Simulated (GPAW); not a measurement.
# CuO (P-6m2) in GPAW: convergence with convergence criteria

Aim: find how far convergence criteria must go before the results for CuO settle, at PBE. This setting moves, with any that are tied to it; all else stays.

Everything below comes from runs of GPAW 26.7.0. Logs are shortened: lines on timing, memory, paths and dates and some standing lists are left out, and cuts for length are marked. The log counts tension as positive stress, the text compression.

### Step 1. The structure

It takes space group P-6m2 (No. 187, hexagonal). Conventional cell: a = 2.836 Å, b = 2.836 Å, c = 2.768 Å, α = 90.00°, β = 90.00°, γ = 120.00°. Around Cu (site symmetry -6m2) lie 6 O at 2.14 Å. O (site symmetry -6m2) is surrounded by 6 Cu at 2.14 Å.

Measurements of this composition are mostly on another form, of space group No. 15.

### Step 2. With convergence criteria density=0.001 energy=0.01 eigenstates=0.0001

The input, run.py:

```python
from ase.dft.bandgap import bandgap
from ase.io import read, write
from ase.units import GPa
from gpaw import GPAW, PW

atoms = read('POSCAR')

calc = GPAW(mode=PW(800),
            xc='PBE',
            kpts={'size': (8, 8, 7), 'gamma': True},
            occupations={'name': 'fermi-dirac', 'width': 0.05},
            nbands=19,
            convergence={'density': 0.001, 'energy': 0.01, 'eigenstates': 0.0001},
            maxiter=100,
            txt='gpaw.txt')
atoms.calc = calc
energy = atoms.get_potential_energy()
forces = atoms.get_forces()
stress = atoms.get_stress()
calc.write('gs.gpw')
write('result.traj', atoms)
print(f'Energy: {energy:.6f} eV')
print('Forces (eV/A):')
print(forces.round(4))
print('Stress (GPa):', (stress / GPa).round(3))
print('Fermi level:', round(calc.get_fermi_level(), 4), 'eV')
print(f'Gap: {bandgap(calc)[0]:.4f} eV, direct: {bandgap(calc, direct=True)[0]:.4f} eV')
```

The input, POSCAR:

```
CuO
1.0
    2.8363251093      0.0000000000      0.0000000000
   -1.4181625547      2.4563295981      0.0000000000
    0.0000000000      0.0000000000      2.7681127800
Cu O
1 1
Direct
    0.0000000000      0.0000000000      0.0000000000
    0.6666666667      0.3333333333      0.5000000000
```

Potentials or basis: GPAW PAW data sets (gpaw-data 1.2.1), pw.

On the command line:

```bash
OMP_NUM_THREADS=1 python run.py
```

gpaw.txt:

```text
__  _  _
 | _ |_)|_||  |
 |__||  | ||/\| - 26.7.0

Input parameters:
  mode=PW(ecut=800.0),
  convergence={'density': 0.001, 'energy': 0.01, 'eigenstates': 0.0001},
  kpts=MonkhorstPack(size=(8, 8, 7), gamma=True),
  maxiter=100,
  nbands=19,
  occupations=Occupations(name='fermi-dirac', width=0.05),
  xc=XC(name='PBE')

Diagonalizing LCAO Hamiltonian
Converting LCAO to pw mode

           O

       Cu

Atoms  # Å, Bohr magnetons
|   | symbol |        x |        y |        z |    initial magnetic moments |
|---|--------|----------|----------|----------|-----------------------------|
| 0 |     Cu | 0.000000 | 0.000000 | 0.000000 | ( 0.0000,  0.0000,  0.0000) |
| 1 |      O | 1.418163 | 0.818777 | 1.384056 | ( 0.0000,  0.0000,  0.0000) |

Unit cell  # Å
| periodic |         x |        y |        z |  lengths |     angles |
|----------|-----------|----------|----------|----------|------------|
|      yes |  2.836325 | 0.000000 | 0.000000 | 2.836325 |  90.000000 |
|      yes | -1.418163 | 2.456330 | 0.000000 | 2.836325 |  90.000000 |
|      yes |  0.000000 | 0.000000 | 2.768113 | 2.768113 | 120.000000 |

Number of symmetries: 12
Symmetry operations  # r_c * U_cc + t_c -> r_c
|    | kind |            matrix            |
|----|------|------------------------------|
|  0 |  σ   |  1, 1, 0,  0,-1, 0,  0, 0, 1 |
|  1 |  C2  |  1, 1, 0,  0,-1, 0,  0, 0,-1 |
|  2 |  E   |  1, 0, 0,  0, 1, 0,  0, 0, 1 |
|  3 |  σ   |  1, 0, 0,  0, 1, 0,  0, 0,-1 |
|  4 |  C3  |  0, 1, 0, -1,-1, 0,  0, 0, 1 |
|  5 |  S3  |  0, 1, 0, -1,-1, 0,  0, 0,-1 |
|  6 |  σ   |  0,-1, 0, -1, 0, 0,  0, 0, 1 |
|  7 |  C2  |  0,-1, 0, -1, 0, 0,  0, 0,-1 |
|  8 |  σ   | -1, 0, 0,  1, 1, 0,  0, 0, 1 |
|  9 |  C2  | -1, 0, 0,  1, 1, 0,  0, 0,-1 |
| 10 |  C3  | -1,-1, 0,  1, 0, 0,  0, 0, 1 |
| 11 |  S3  | -1,-1, 0,  1, 0, 0,  0, 0,-1 |

BZ-sampling:
  Number of BZ points: 448
  Number of IBZ points: 40

  Monkhorst-Pack size: [8, 8, 7]
  Monkhorst-Pack shift: [0.0625, 0.0625, 0.0]

K-points  # in reciprocal-cell coordinates
|     |                                coordinates |     weight |
|-----|--------------------------------------------|------------|
|   0 | (  0.00000000,   0.00000000,   0.00000000) | 0.00223214 |
|   1 | (  0.00000000,   0.00000000,   0.14285714) | 0.00446429 |
|   2 | (  0.00000000,   0.00000000,   0.28571429) | 0.00446429 |
|   3 | (  0.00000000,   0.00000000,   0.42857143) | 0.00446429 |
|   4 | (  0.12500000,   0.00000000,   0.00000000) | 0.01339286 |
|   5 | (  0.12500000,   0.00000000,   0.14285714) | 0.02678571 |
|   6 | (  0.12500000,   0.00000000,   0.28571429) | 0.02678571 |
|   7 | (  0.12500000,   0.00000000,   0.42857143) | 0.02678571 |
|   8 | (  0.25000000,  -0.12500000,   0.00000000) | 0.01339286 |
|   9 | (  0.25000000,  -0.12500000,   0.14285714) | 0.02678571 |
| ... |                                            |            |
|  39 | (  0.50000000,   0.50000000,   0.42857143) | 0.01339286 |

Plane wave coefficients: 1021
Cutoff: 800.0 eV

Spin-components: 1 (collinear spins)
Bands:           19
Projectors:      11
Spin-degeneracy: 2
Datatype:        complex128

Parallelization:
  kpt:    1
  domain: 1
  band:   1

Density:
  Valence electrons: 17.0
  Components: 1
  Grid points: [20 20 20]
  Charge: 0.0  # |e|

Potential:
  Grid points: [20 20 20]

species:
  Cu:
    name:    Copper
    Z:       29.0
    valence: 11
    core:    18
    charge:  0.0  # [|e|]
    compensation charges:
      type: gauss
      rc: 0.33  # [Å]
      lmax: 2
    cutoffs:
      filter: 2.06  # [Å]
      core: 2.43  # [Å]
    projectors
    | kind |    occ | energy [eV] | rcut [Å] |
    |------|--------|-------------|----------|
    |   4s |  1.000 |      -4.609 |    1.164 |
    |   4p |  0.000 |      -0.698 |    1.164 |
    |   3d | 10.000 |      -5.039 |    1.058 |
    |    s |        |      22.603 |    1.164 |
    |    p |        |      26.513 |    1.164 |
    |    d |        |      22.172 |    1.058 |

    Using partial waves for Cu as LCAO basis

  O:
    name:    Oxygen
    Z:       8.0
    valence: 6
    core:    2
    charge:  0.0  # [|e|]
    compensation charges:
      type: gauss
      rc: 0.21  # [Å]
      lmax: 2
    cutoffs:
      filter: 1.17  # [Å]
      core: 0.83  # [Å]
    projectors
    | kind |    occ | energy [eV] | rcut [Å] |
    |------|--------|-------------|----------|
    |   2s |  2.000 |     -23.961 |    0.688 |
    |   2p |  4.000 |      -9.029 |    0.598 |
    |    s |        |       3.251 |    0.688 |
    |    p |        |      18.182 |    0.598 |
    |    d |        |       0.000 |    0.619 |

    Using partial waves for O as LCAO basis

Reference energy: -47062.304142  # eV

eigensolver:
  PPCG
  Converge bands: occupied
  niter=2

density mixing:
  MSR1-Mixer
  Pratt-step length: 0.05
  Maximum mixing coefficient: 0.75
  Old densities: 10
  SVD Regularization: 0.005
  Good broyden scale: 1.0
  Trust region scale: 1.0
  Backstep threshold: 4.0
  History deletion threshold: 6.0
  Fourier metric: weight=20.0, sigma=0.015

occupation numbers:
  Fermi-Dirac:
    width: 0.0500  # eV

poisson solver:
  ecut: 6400.0  # eV

xc functional:
  name: PBE with 2 nearest neighbor stencil

convergence criteria:
- Maximum integral of absolute [dens]ity change: 0.001 electrons / valence electron
- Maximum [total energy] change in last 3 cyles: 0.01 eV / valence electron
- Maximum integral of absolute [eigenst]ate change: 0.0001 eV^2 / valence electron
maximum number of iterations: 100

SCF iterations
|iter     | |      energy | eigst |  dens |
|---------|-|-------------|-------|-------|
|iter:   1| |  -12.277661 | -0.09 |       |
|iter:   2| |  -11.025984 | -2.16 | -0.89 |
|iter:   3| |   -9.354393 | -1.50 | -0.98 |
|iter:   4| |   -9.308475 | -3.16 | -1.55 |
|iter:   5| |   -9.304852c| -3.08 | -1.75 |
|iter:   6| |   -9.286510c| -3.55 | -1.93 |
|iter:   7| |   -9.286077c| -5.02c| -2.61 |
|iter:   8| |   -9.286065c| -4.88c| -3.25c|

Converged in 8 steps
Energy contributions relative to reference atoms: (reference = -47062.304142)

Energy contributions:
  Kinetic:           0.262437
  Coulomb:          -2.681026
  Zero:              0.295602
  External:          0.000000
  Xc:               -7.149144
  Entropy:          -0.027866
  Spinorbit:         0.000000
  ----------------------------
  Free energy:      -9.299998
  Extrapolated:     -9.286065

dipole moment: (-2.579863, -5.550478, -5.950162)  # |e|*Ang

Fermi level: 6.596
Eigenvalues  # (at kpt = [0.000, 0.000, 0.000])
| band index |      eig [eV] | occ [0-2] |
|------------|---------------|-----------|
|          0 |       -12.594 |     2.000 |
|          1 |         3.047 |     2.000 |
|          2 |         3.047 |     2.000 |
|          3 |         3.425 |     2.000 |
|          4 |         3.999 |     2.000 |
|          5 |         4.881 |     2.000 |
[... 9 lines left out ...]
|         15 |        32.921 |     0.000 |
|         16 |        32.921 |     0.000 |
|        ... |               |           |
|         18 |        38.556 |     0.000 |

No gap
No difference between direct/indirect transitions

Forces  # eV/Ang
|        x |        y |       z |
|----------|----------|---------|
| -0.00000 | -0.00000 | 0.00000 |  # Cu   0
| -0.00000 |  0.00000 | 0.00000 |  # O    1

Stress tensor  # eV/Ang^3
|         x |         y |        z |
|-----------|-----------|----------|
| -0.024940 | -0.000000 | 0.000000 |
| -0.000000 | -0.024940 | 0.000000 |
|  0.000000 |  0.000000 | 0.035631 |

# Writing to gs.gpw (mode='')
```

Run time: 12 s. Hardware: 1 thread of Arm Neoverse V1, shared host; peak memory 0.15 GiB.

What came out:

- Free energy: -9.3000 eV
- Pressure: 0.8 GPa
- Band gap on the k mesh: none (metal or under the smearing width)

### Step 3. With convergence criteria default

Changes to run.py since step 2:

```diff
@@ -12,3 +12,2 @@
             nbands=19,
-            convergence={'density': 0.001, 'energy': 0.01, 'eigenstates': 0.0001},
             maxiter=100,
```

POSCAR is that of step 2.

Potentials or basis: GPAW PAW data sets (gpaw-data 1.2.1), pw.

On the command line:

```bash
OMP_NUM_THREADS=1 python run.py
```

It took 14 s on 1 thread of Arm Neoverse V1, shared host; peak memory 0.15 GiB.

Results (log left out):

```yaml
Free_energy: -9.3000 eV
Pressure: 0.7 GPa
Band_gap_on_the_k_mesh: none (metal or under the smearing width)
```

### Step 4. With convergence criteria density=1e-05 energy=1e-05

Changes to run.py since step 3:

```diff
@@ -12,2 +12,3 @@
             nbands=19,
+            convergence={'density': 1e-05, 'energy': 1e-05},
             maxiter=100,
```

POSCAR is that of step 3.

On the command line:

```bash
OMP_NUM_THREADS=1 python run.py
```

Run time: 15 s. Hardware: 1 thread of Arm Neoverse V1, shared host; peak memory 0.15 GiB.

The run converged. Its results:

```
Free energy            : -9.3000 eV
Pressure               : 0.7 GPa
Band gap on the k mesh : none (metal or under the smearing width)
```

### Step 5. With convergence criteria density=1e-05 forces=0.0001

Changes to run.py since step 4:

```diff
@@ -12,3 +12,3 @@
             nbands=19,
-            convergence={'density': 1e-05, 'energy': 1e-05},
+            convergence={'density': 1e-05, 'forces': 0.0001},
             maxiter=100,
```

POSCAR is that of step 4.

On the command line:

```bash
OMP_NUM_THREADS=1 python run.py
```

Wall time 15 s (1 thread of Arm Neoverse V1, shared host); peak memory 0.15 GiB.

Results (log left out):

| Quantity | Value |
| --- | --- |
| Free energy | -9.3000 eV |
| Pressure | 0.7 GPa |
| Band gap on the k mesh | none (metal or under the smearing width) |

### Step 6. With convergence criteria density=1e-06 energy=1e-06 eigenstates=1e-10

Changes to run.py since step 5:

```diff
@@ -12,3 +12,3 @@
             nbands=19,
-            convergence={'density': 1e-05, 'forces': 0.0001},
+            convergence={'density': 1e-06, 'energy': 1e-06, 'eigenstates': 1e-10},
             maxiter=100,
```

POSCAR is that of step 5.

Potentials or basis: GPAW PAW data sets (gpaw-data 1.2.1), pw.

On the command line:

```bash
OMP_NUM_THREADS=1 python run.py
```

Run time: 17 s. Hardware: 1 thread of Arm Neoverse V1, shared host; peak memory 0.15 GiB.

The run converged. Its results:

```
Free energy            : -9.3000 eV
Pressure               : 0.7 GPa
Band gap on the k mesh : none (metal or under the smearing width)
```

### Step 7. The series at a glance

| convergence criteria | energy less the tightest run, at zero smearing (meV/atom) | pressure (GPa) | SCF cycles | CPU time (s) | peak memory (GiB) |
| --- | --- | --- | --- | --- | --- |
| density=0.001 energy=0.01 eigenstates=0.0001 | 0.00 | 0.76 | 8 | 12 | 0.15 |
| default | 0.00 | 0.72 | 10 | 14 | 0.15 |
| density=1e-05 energy=1e-05 | 0.00 | 0.71 | 11 | 15 | 0.15 |
| density=1e-05 forces=0.0001 | 0.00 | 0.71 | 12 | 15 | 0.15 |
| density=1e-06 energy=1e-06 eigenstates=1e-10 | 0.00 | 0.71 | 13 | 17 | 0.15 |

Against the tightest run, the energy stays within 1 meV/atom from density=0.001 energy=0.01 eigenstates=0.0001 on; the pressure stays within 0.1 GPa from density=0.001 energy=0.01 eigenstates=0.0001 on. The tightest run that finished is the yardstick and may itself not be fully converged.

Caveats: with this Cu data set, volumes or pressures lay over 1.5 % or 2 GPa off other programs in two to four cells of ten; an odd number of electrons without spin polarisation forces a metal; a magnetic or distorted state may lie lower; the run has no spin polarisation; semilocal functionals often make such compounds metallic where correlation or magnetic order opens a gap, which also shifts bond lengths.
